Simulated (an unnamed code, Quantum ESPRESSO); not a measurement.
# 2H-WSe2, layer by layer, part 2 of 9

What does each added layer of 2H-WSe2 bring in screening, and what does it do to the gap?

Quantum ESPRESSO 7.5; plane-wave DFT, LDA, GBRV ultrasoft pseudopotentials; geometry by the unnamed code with PAW datasets.

So far: Set-up; Geometry from the unnamed code, 1 layer.

### 3. Self-consistent run, 1 layer: no field

The zero-field run is the reference. tefield and dipfield are on already, so that all runs share k-points and boundary.

Level of this step: plane-wave DFT, LDA, GBRV ultrasoft pseudopotentials (Quantum ESPRESSO 7.5).

Contents of n1.f0.in:

```
&control
  prefix = 'n1.f0'
  outdir = './out'
  pseudo_dir = './pseudo'
  calculation = 'scf'
  tprnfor = .true.
  tefield = .true.
  dipfield = .true.
/
&system
  ibrav = 0
  nat = 3
  ntyp = 2
  ecutwfc = 40
  ecutrho = 200
  occupations = 'smearing'
  smearing = 'fd'
  degauss = 0.004
  edir = 3
  emaxpos = 0.97
  eopreg = 0.04
  eamp = 0.0
  nbnd = 17
/
&electrons
  conv_thr = 1e-09
  mixing_beta = 0.4
  electron_maxstep = 120
  mixing_mode = 'plain'
/
ATOMIC_SPECIES
  Se  78.9710  se_lda_v1.uspp.F.UPF
  W   183.8400  w_lda_v1.2.uspp.F.UPF
CELL_PARAMETERS angstrom
  3.32000811389681 0.00000000000000 -0.00000000000000
  -1.66000405694841 2.87521136740510 -0.00000000000000
  -0.00000000000000 -0.00000000000000 20.74034793390000
ATOMIC_POSITIONS crystal
  Se  0.333333333333 0.666666666667 0.419064416500
  W   -0.000000000000 -0.000000000000 0.499999999521
  Se  0.333333333333 0.666666666667 0.580935583979
K_POINTS automatic
  12 12 1 0 0 0
```

Command:

```
> OMP_NUM_THREADS=1 mpirun -n 8 pw.x -nk 8 -in n1.f0.in > n1.f0.out
```

Output:

```text
Program PWSCF v.7.5 starts
[citation notice left out]

     Parallel version (MPI & OpenMP), running on       8 processor cores
     Number of MPI processes:                 8
     Threads/MPI process:                     1

     MPI processes distributed on     1 nodes
[...]
Current dimensions of program PWSCF are:
     Max number of different atomic species (ntypx) = 10
     Max number of k-points (npk) =  40000
     Max angular momentum in pseudopotentials (lmaxx) =  4
     Presently no symmetry can be used with electric field

     K-points division:     npool     =       8
     Subspace diagonalization in iterative solution of the eigenvalue problem:
     a serial algorithm will be used

     G-vector sticks info
     --------------------
     sticks:   dense  smooth     PW     G-vecs:    dense   smooth      PW
     Sum         547     433    151                63855    45745    8953

     Using Slab Decomposition

     bravais-lattice index     =            0
     lattice parameter (alat)  =       6.2739  a.u.
     unit-cell volume          =    1336.0465 (a.u.)^3
     number of atoms/cell      =            3
     number of atomic types    =            2
     number of electrons       =        26.00
     number of Kohn-Sham states=           17
     kinetic-energy cutoff     =      40.0000  Ry
     charge density cutoff     =     200.0000  Ry
     scf convergence threshold =      1.0E-09
     mixing beta               =       0.4000
     number of iterations used =            8  plain     mixing
     Exchange-correlation= SLA  PZ   NOGX NOGC
                           (   1   1   0   0   0   0   0)

     celldm(1)=   6.273906  celldm(2)=   0.000000  celldm(3)=   0.000000
     celldm(4)=   0.000000  celldm(5)=   0.000000  celldm(6)=   0.000000

     crystal axes: (cart. coord. in units of alat)
               a(1) = (   1.000000   0.000000  -0.000000 )
               a(2) = (  -0.500000   0.866025  -0.000000 )
               a(3) = (  -0.000000  -0.000000   6.247077 )

     reciprocal axes: (cart. coord. in units 2 pi/alat)
               b(1) = (  1.000000  0.577350  0.000000 )
               b(2) = (  0.000000  1.154701  0.000000 )
               b(3) = (  0.000000  0.000000  0.160075 )

     PseudoPot. # 1 for Se read from file:
     ./pseudo/se_lda_v1.uspp.F.UPF
     Pseudo is Ultrasoft + core correction, Zval =  6.0
     Generated by new atomic code, or converted to UPF format
     Using radial grid of  877 points,  6 beta functions with:
                l(1) =   0
                l(2) =   0
                l(3) =   1
                l(4) =   1
                l(5) =   2
                l(6) =   2
     Q(r) pseudized with  8 coefficients,  rinner =    1.300   1.300   1.300
                                                       1.300   1.300

     PseudoPot. # 2 for W  read from file:
     ./pseudo/w_lda_v1.2.uspp.F.UPF
     Pseudo is Ultrasoft + core correction, Zval = 14.0
     Generated by new atomic code, or converted to UPF format
     Using radial grid of  923 points,  8 beta functions with:
                l(1) =   0
                l(2) =   0
                l(3) =   0
                l(4) =   1
                l(5) =   1
                l(6) =   2
                l(7) =   2
                l(8) =   3
     Q(r) pseudized with  6 coefficients,  rinner =    1.350   1.350   1.350
                                                       1.350   1.350   1.350
                                                       1.350

     atomic species   valence    mass     pseudopotential
     Se                6.00    78.97100     Se( 1.00)
     W                14.00   183.84000     W ( 1.00)

     No symmetry found

   Cartesian axes

     site n.     atom                  positions (alat units)
         1        Se     tau(   1) = (  -0.0000000   0.5773503   2.6179279  )
         2        W      tau(   2) = (   0.0000000  -0.0000000   3.1235387  )
         3        Se     tau(   3) = (  -0.0000000   0.5773503   3.6291496  )

     number of k points=    74  Fermi-Dirac smearing, width (Ry)=  0.0040
                       cart. coord. in units 2pi/alat
        k(    1) = (   0.0000000   0.0000000   0.0000000), wk =   0.0138889
        k(    2) = (   0.0000000   0.0962250   0.0000000), wk =   0.0277778
        k(    3) = (   0.0000000   0.1924501   0.0000000), wk =   0.0277778
        k(    4) = (   0.0000000   0.2886751   0.0000000), wk =   0.0277778
        k(    5) = (   0.0000000   0.3849002   0.0000000), wk =   0.0277778
        k(    6) = (   0.0000000   0.4811252   0.0000000), wk =   0.0277778
        k(    7) = (   0.0000000  -0.5773503   0.0000000), wk =   0.0138889
        k(    8) = (   0.0833333   0.0481125   0.0000000), wk =   0.0277778
        k(    9) = (   0.0833333   0.1443376   0.0000000), wk =   0.0277778
        k(   10) = (   0.0833333   0.2405626   0.0000000), wk =   0.0277778
[...]
k(   74) = (  -0.5000000  -0.8660254   0.0000000), wk =   0.0138889

     Dense  grid:    63855 G-vectors     FFT dimensions: (  30,  30, 180)

     Smooth grid:    45745 G-vectors     FFT dimensions: (  25,  25, 160)

     Initial potential from superposition of free atoms

     starting charge      25.8996, renormalised to      26.0000

     negative rho (up, down):  6.370E-02 0.000E+00

     Adding external electric field

     Computed dipole along edir(3) :
        Dipole                0.0000 Ry au,          0.0000 Debye
        Dipole field          0.0000 Ry au,

        Potential amp.       -0.0000 Ry
        Total length         37.6258 bohr

     Starting wfcs are   21 randomized atomic wfcs

     Self-consistent Calculation

     iteration #  1     ecut=    40.00 Ry     beta= 0.40
     Davidson diagonalization with overlap
     ethr =  1.00E-02,  avg # of iterations =  2.0

     Threshold (ethr) on eigenvalues was too large:
     Diagonalizing with lowered threshold

     Davidson diagonalization with overlap
     ethr =  2.37E-04,  avg # of iterations =  2.1

     negative rho (up, down):  6.474E-02 0.000E+00

     Adding external electric field

     Computed dipole along edir(3) :
        Dipole                0.0001 Ry au,          0.0002 Debye
        Dipole field          0.0000 Ry au,

        Potential amp.       -0.0001 Ry
        Total length         37.6258 bohr

     total energy              =    -245.71819242 Ry
     estimated scf accuracy    <       0.07477782 Ry

     iteration #  2     ecut=    40.00 Ry     beta= 0.40
[...]
negative rho (up, down):  6.544E-02 0.000E+00

[...]
Dipole               -0.0002 Ry au,         -0.0005 Debye
[...]
total energy              =    -245.72128067 Ry
     estimated scf accuracy    <       0.01825010 Ry

     iteration #  3     ecut=    40.00 Ry     beta= 0.40
[...]
negative rho (up, down):  6.609E-02 0.000E+00

[...]
Dipole                0.0003 Ry au,          0.0007 Debye
[...]
total energy              =    -245.72268965 Ry
     estimated scf accuracy    <       0.02211806 Ry

     iteration #  4     ecut=    40.00 Ry     beta= 0.40
[...]
negative rho (up, down):  6.671E-02 0.000E+00

[...]
Dipole               -0.0017 Ry au,         -0.0043 Debye
[...]
total energy              =    -245.72528112 Ry
     estimated scf accuracy    <       0.00075666 Ry

     iteration #  5     ecut=    40.00 Ry     beta= 0.40
[...]
negative rho (up, down):  6.677E-02 0.000E+00

[...]
Dipole                0.0055 Ry au,          0.0139 Debye
[...]
total energy              =    -245.72536032 Ry
     estimated scf accuracy    <       0.00004457 Ry

     iteration #  6     ecut=    40.00 Ry     beta= 0.40
[...]
negative rho (up, down):  6.679E-02 0.000E+00

[...]
Dipole               -0.0003 Ry au,         -0.0007 Debye
[...]
total energy              =    -245.72539172 Ry
     estimated scf accuracy    <       0.00016237 Ry

     iteration #  7     ecut=    40.00 Ry     beta= 0.40
[...]
negative rho (up, down):  6.675E-02 0.000E+00

[...]
Dipole               -0.0001 Ry au,         -0.0003 Debye
[...]
total energy              =    -245.72540469 Ry
     estimated scf accuracy    <       0.00000312 Ry

     iteration #  8     ecut=    40.00 Ry     beta= 0.40
[...]
negative rho (up, down):  6.673E-02 0.000E+00

[...]
Dipole                0.0001 Ry au,          0.0002 Debye
[...]
total energy              =    -245.72540557 Ry
     estimated scf accuracy    <       0.00000017 Ry

     iteration #  9     ecut=    40.00 Ry     beta= 0.40
[...]
negative rho (up, down):  6.672E-02 0.000E+00

[...]
Dipole                0.0000 Ry au,          0.0001 Debye
[...]
total energy              =    -245.72540568 Ry
     estimated scf accuracy    <       0.00000006 Ry

     iteration # 10     ecut=    40.00 Ry     beta= 0.40
[...]
negative rho (up, down):  6.672E-02 0.000E+00

[...]
Dipole               -0.0000 Ry au,         -0.0000 Debye
[...]
total energy              =    -245.72540568 Ry
     estimated scf accuracy    <          5.1E-09 Ry

     iteration # 11     ecut=    40.00 Ry     beta= 0.40
[...]
negative rho (up, down):  6.672E-02 0.000E+00

[...]
Dipole                0.0001 Ry au,          0.0003 Debye
[...]
End of self-consistent calculation

          k = 0.0000 0.0000 0.0000 (  5683 PWs)   bands (ev):

   -74.5641 -38.7687 -38.6541 -38.6541 -15.2068 -13.9838  -6.6081  -2.8321
    -2.8321  -2.6359  -1.7304  -1.7304  -0.8293   2.3874   2.3874   2.5563
     2.5563

          k = 0.0000 0.0962 0.0000 (  5721 PWs)   bands (ev):

   -74.5635 -38.7664 -38.6685 -38.6577 -15.1065 -13.9334  -6.4765  -3.1418
    -2.8810  -2.7336  -1.9019  -1.6736  -0.8615   2.1068   2.1395   2.4252
     2.5632

          k = 0.0000 0.1925 0.0000 (  5729 PWs)   bands (ev):

   -74.5618 -38.7592 -38.7075 -38.6667 -14.8193 -13.7896  -6.1107  -3.8871
    -3.4078  -2.4607  -2.3036  -1.7909  -1.0395   1.5476   1.9368   2.1273
     2.9586

          k = 0.0000 0.2887 0.0000 (  5723 PWs)   bands (ev):

   -74.5596 -38.7597 -38.7492 -38.6793 -14.3882 -13.5762  -5.6580  -4.7217
    -4.0781  -2.7521  -2.1223  -2.0853  -1.4201   1.3935   1.8467   2.1743
     3.3544

          k = 0.0000 0.3849 0.0000 (  5725 PWs)   bands (ev):

   -74.5574 -38.8115 -38.7394 -38.6919 -13.8950 -13.3382  -5.8900  -4.8627
    -4.7806  -3.1288  -2.4046  -1.7257  -1.7002   1.5963   1.7227   2.6263
     3.6316

          k = 0.0000 0.4811 0.0000 (  5725 PWs)   bands (ev):

   -74.5558 -38.8493 -38.7319 -38.7011 -13.4752 -13.1440  -6.5013  -5.3181
    -4.6557  -3.3732  -2.5540  -1.6068  -1.4931   1.7639   1.9414   2.9954
     3.7773

[...]
the Fermi energy is     0.2487 ev

!    total energy              =    -245.72540568 Ry
     estimated scf accuracy    <          9.7E-10 Ry
     smearing contrib. (-TS)   =      -0.00000000 Ry
     internal energy E=F+TS    =    -245.72540568 Ry

     The total energy is F=E-TS. E is the sum of the following terms:
     one-electron contribution =   -1050.47648042 Ry
     hartree contribution      =     525.36168408 Ry
     xc contribution           =     -99.63754627 Ry
     ewald contribution        =     379.02693693 Ry
     electric field correction =       0.00000000 Ry

     convergence has been achieved in  11 iterations

     negative rho (up, down):  6.672E-02 0.000E+00

     Forces acting on atoms (cartesian axes, Ry/au):

     atom    1 type  1   force =     0.00000001    0.00000003    0.02579428
     atom    2 type  2   force =    -0.00000002   -0.00000004   -0.00000976
     atom    3 type  1   force =     0.00000001    0.00000001   -0.02578451

     Total force =     0.036472     Total SCF correction =     0.000171

[...]
=------------------------------------------------------------------------------=
   JOB DONE.
=------------------------------------------------------------------------------=
```

This step gave:

- free energy: -3343.2645 eV
- Fermi energy: 0.2487 eV
- dipole along the normal: 6.25e-5 e·Å
- valence top, on the run's zero: -0.5129 eV
- conduction bottom, on the run's zero: 1.023 eV
- gap by band count: 1.536 eV

The run needed 11 iterations to bring the estimated error under 1e-09 Ry; the largest force on any atom, held or free, is 0.66 eV/Å.

### 4. Potential by pp.x, 1 layer

The vacuum level is read from the electrostatic potential (plot_num = 11), averaged over planes.

Contents of n1.f0.pot.in:

```
&inputpp
  prefix = 'n1.f0'
  outdir = './out'
  filplot = 'n1.f0.pot.dat'
  plot_num = 11
/
```

Command:

```
> OMP_NUM_THREADS=1 mpirun -n 8 pp.x -in n1.f0.pot.in > n1.f0.pot.out
```

Output:

```text
[banner, memory and clock lines left out]
Program POST-PROC v.7.5 starts

          URL

     ./out/n1.f0.save/

     IMPORTANT: XC functional enforced from input :
     Exchange-correlation= PZ
                           (   1   1   0   0   0   0   0)
     Any further DFT definition will be discarded
     Please, verify this is what you really want

     negative rho (up, down):  6.672E-02 0.000E+00

     Adding external electric field

     Computed dipole along edir(3) :
        Dipole                0.0001 Ry au,          0.0003 Debye
        Dipole field          0.0000 Ry au,

        Potential amp.       -0.0001 Ry
        Total length         37.6258 bohr

     Calling punch_plot, plot_num =  11

     Adding external electric field

     Computed dipole along edir(3) :
        Dipole                0.0001 Ry au,          0.0003 Debye
        Dipole field          0.0000 Ry au,

        Potential amp.       -0.0001 Ry
        Total length         37.6258 bohr

     Writing data to file  n1.f0.pot.dat
     Message from routine chdens:
     namelist plot not found or invalid, exiting
```

This step gave:

- slope of the potential above: 4.63e-5 eV/Å
- upper vacuum line continued to the top atoms, over the valence top: 5.378 eV
- slope of the potential below: -4.12e-5 eV/Å
- lower vacuum line continued to the bottom atoms, over the valence top: 5.379 eV
- vacuum level at the upper face over the valence top of the mesh: 5.378 eV
- vacuum level at the lower face over the valence top of the mesh: 5.379 eV

Electrostatic potential energy of an electron, with the sawtooth; zero at the highest filled level of the SCF mesh. Potential energy, planar mean against z:

```
z (Å)  potential energy, planar mean (eV)
  0.0                                5.38
  0.5                                5.38
  1.0                                5.38
  1.5                                5.38
  2.0                                5.38
  2.5                                5.38
  3.0                                5.38
  3.5                                5.38
  4.0                                5.38
  4.5                                5.38
  5.0                                5.38
  5.5                                5.37
  6.0                                5.36
  6.5                                5.30
  7.0                                5.04
  7.5                                3.86
  8.0                               -1.42
  8.5                               -14.1
  9.0                               -12.5
  9.5                               -5.04
 10.0                               -8.96
 10.5                               -10.4
 11.0                               -6.47
 11.5                               -7.37
 12.0                               -16.0
 12.5                               -7.57
 13.0                                2.25
 13.5                                4.68
 14.0                                5.22
 14.5                                5.34
 15.0                                5.37
 15.5                                5.38
 16.0                                5.38
 16.5                                5.38
 17.0                                5.38
 17.5                                5.38
 18.0                                5.38
 18.5                                5.38
 19.0                                5.38
 19.5                                5.38
 20.0                                5.38
 20.5                                5.38
```

### 5. Ground state, 1 layer: field 0.1 V/Å

eamp is the field in Hartree atomic units (1 a.u. = 51.42 V/Å). With dipfield on, it is the field in the vacuum beside an isolated sheet. The run starts from the density of the one before.

n1.f1.in is the input of step 3 with these lines changed:

```diff
@@ -1,3 +1,3 @@
 &control
-  prefix = 'n1.f0'
+  prefix = 'n1.f1'
   outdir = './out'
@@ -21,3 +21,3 @@
   eopreg = 0.04
-  eamp = 0.0
+  eamp = 0.00194469
   nbnd = 17
@@ -29,2 +29,3 @@
   mixing_mode = 'plain'
+  startingpot = 'file'
 /
```

Command:

```
> cp -r out/n1.f0.save out/n1.f1.save
> OMP_NUM_THREADS=1 mpirun -n 8 pw.x -nk 8 -in n1.f1.in > n1.f1.out
```

Output:

```text
[banner, memory and clock lines left out]
Program PWSCF v.7.5 starts
[...]
number of electrons       =        26.00
     number of Kohn-Sham states=           17
     kinetic-energy cutoff     =      40.0000  Ry
     charge density cutoff     =     200.0000  Ry
[...]
number of k points=    74  Fermi-Dirac smearing, width (Ry)=  0.0040
[...]
Dense  grid:    63855 G-vectors     FFT dimensions: (  30,  30, 180)
[...]
The initial density is read from file :
[...]
negative rho (up, down):  6.672E-02 0.000E+00
[...]
Starting wfcs are   21 randomized atomic wfcs
[...]
negative rho (up, down):  6.678E-02 0.000E+00
[...]
estimated scf accuracy    <       0.00996869 Ry
[...]
negative rho (up, down):  6.678E-02 0.000E+00
[...]
estimated scf accuracy    <       0.11907903 Ry
[...]
negative rho (up, down):  6.677E-02 0.000E+00
[...]
estimated scf accuracy    <       0.00003779 Ry
[...]
negative rho (up, down):  6.677E-02 0.000E+00
[...]
estimated scf accuracy    <       0.00002222 Ry
[...]
negative rho (up, down):  6.675E-02 0.000E+00
[...]
estimated scf accuracy    <       0.00000592 Ry
[...]
negative rho (up, down):  6.673E-02 0.000E+00
[...]
estimated scf accuracy    <       0.00000007 Ry
[...]
negative rho (up, down):  6.672E-02 0.000E+00
[...]
estimated scf accuracy    <       0.00000004 Ry
[...]
negative rho (up, down):  6.672E-02 0.000E+00
[...]
estimated scf accuracy    <       0.00000001 Ry
[...]
negative rho (up, down):  6.672E-02 0.000E+00
[...]
Computed dipole along edir(3) :
        Dipole                0.0556 Ry au,          0.1413 Debye
        Dipole field          0.0005 Ry au,
        E field amplitude [Ha a.u.]:  1.9447E-03
        Potential amp.        0.1070 Ry
        Total length         37.6258 bohr
[...]
the Fermi energy is     0.2633 ev
!    total energy              =    -245.72551379 Ry
     estimated scf accuracy    <          1.1E-10 Ry
     smearing contrib. (-TS)   =      -0.00000000 Ry
     internal energy E=F+TS    =    -245.72551379 Ry
[...]
one-electron contribution =   -1050.47531971 Ry
     hartree contribution      =     525.36056792 Ry
     xc contribution           =     -99.63751183 Ry
     ewald contribution        =     379.02693693 Ry
     electric field correction =      -0.00018710 Ry
     convergence has been achieved in   9 iterations
     negative rho (up, down):  6.672E-02 0.000E+00
[...]
Total force =     0.036455     Total SCF correction =     0.000037
[...]
```

Numbers from this step:

* free energy: -3343.2659 eV
* Fermi energy: 0.2633 eV
* dipole along the normal: 0.02942 e·Å
* valence top, on the run's zero: -0.4982 eV
* conduction bottom, on the run's zero: 1.038 eV

### 6. Potential by pp.x, 1 layer

Contents of n1.f1.pot.in:

```
&inputpp
  prefix = 'n1.f1'
  outdir = './out'
  filplot = 'n1.f1.pot.dat'
  plot_num = 11
/
```

Command:

```
> OMP_NUM_THREADS=1 mpirun -n 8 pp.x -in n1.f1.pot.in > n1.f1.pot.out
```

This step gave:

| Property | Result |
| --- | --- |
| slope of the potential above | 0.1000 eV/Å |
| upper vacuum line continued to the top atoms, over the valence top | 5.268 eV |
| slope of the potential below | 0.09995 eV/Å |
| lower vacuum line continued to the bottom atoms, over the valence top | 5.490 eV |

The slope in the vacuum is 0.100 eV/Å for an applied 0.10 V/Å, as it should be.

[end of part 2 of 9]

[Logs are printed without paths, hosts, clocks, repeated set-up lines and the standing remarks that a program may print on its own settings, such as how far it seeks lower states.]

[Hosts, paths, dates, database ids (printed as entryN), source tags and the programs' standing remarks are cut or masked in the printed files.]

[Maps of the electrostatic potential energy from the unnamed code leave out the sawtooth potential of an applied field or a dipole correction, so their vacuum need not be flat; planar profiles and work functions include it.]
